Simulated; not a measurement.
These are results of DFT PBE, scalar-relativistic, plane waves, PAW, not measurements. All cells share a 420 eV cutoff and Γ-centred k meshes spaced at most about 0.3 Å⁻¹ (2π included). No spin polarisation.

All energies are static (0 K, no zero-point motion).

Compare these two cells of In₂TeBr₄, each relaxed at this level.

A.

```cif
data_structure
_symmetry_space_group_name_H-M 'P4/mmm'
_symmetry_Int_Tables_number 123
_cell_length_a 7.7894
_cell_length_b 7.7894
_cell_length_c 4.4112
_cell_angle_alpha 90.000
_cell_angle_beta 90.000
_cell_angle_gamma 90.000
_cell_volume 267.65
loop_
_atom_site_label
_atom_site_type_symbol
_atom_site_symmetry_multiplicity
_atom_site_Wyckoff_symbol
_atom_site_fract_x
_atom_site_fract_y
_atom_site_fract_z
_atom_site_occupancy
In1 In 2 e 0.00000 0.50000 0.50000 1
Te1 Te 1 a 0.00000 0.00000 0.00000 1
Br1 Br 4 j 0.25264 0.25264 0.00000 1
```

B.

```cif
data_structure
_symmetry_space_group_name_H-M 'Fmmm'
_symmetry_Int_Tables_number 69
_cell_length_a 8.0004
_cell_length_b 8.5990
_cell_length_c 15.3293
_cell_angle_alpha 90.000
_cell_angle_beta 90.000
_cell_angle_gamma 90.000
_cell_volume 1054.59
loop_
_atom_site_label
_atom_site_type_symbol
_atom_site_symmetry_multiplicity
_atom_site_Wyckoff_symbol
_atom_site_fract_x
_atom_site_fract_y
_atom_site_fract_z
_atom_site_occupancy
In1 In 8 c 0.00000 0.25000 0.25000 1
Te1 Te 4 b 0.50000 0.00000 0.00000 1
Br1 Br 16 n 0.75589 0.00000 0.37027 1
```

Question: Which form is favoured at zero pressure, and by what margin per atom?

Answer: A is lower, by 23 meV/atom. A has space group P4/mmm (No. 123), 38.2 Å³/atom and a gap of 0.83 eV on its mesh; B has space group Fmmm (No. 69), 37.7 Å³/atom and a gap of 0.46 eV. Counting Br atoms around In and Te (those within 1.25 times the shortest such distance or 1.15 times the sum of covalent radii; the shortest distance is added where it is long for a bond), A has In 8 from 3.5 Å, Te 4 and B has In 8 from 3.4 Å, Te 4. In A, around In lie 8 Br at 3.53 Å; around Te lie 4 Br at 2.78 Å; Br has 1 Te at 2.78 Å and 4 In at 3.53 Å. In B, around In lie 8 Br at 3.44–3.49 Å, 2 In at 4.00 Å, 2 In at 4.30 Å and 2 Te at 4.39 Å; around Te lie 4 Br at 2.79 Å and 4 In at 4.39 Å; Br has 1 Te at 2.79 Å and 4 In at 3.44–3.49 Å. Both come from invented guesses. The lowest form computed isn't among them: it has space group Pm (No. 6), 39.4 Å³/atom and lies 107 meV/atom below the best shown.

These runs have no spin–orbit coupling, which can matter for Te. Kohn–Sham gaps at this level usually fall short of measured ones. The missing spin–orbit coupling can work the other way here. Cells relaxed within their symmetry can be saddle points. Some types were kept out of the candidates beforehand, so the set may lack a known form.
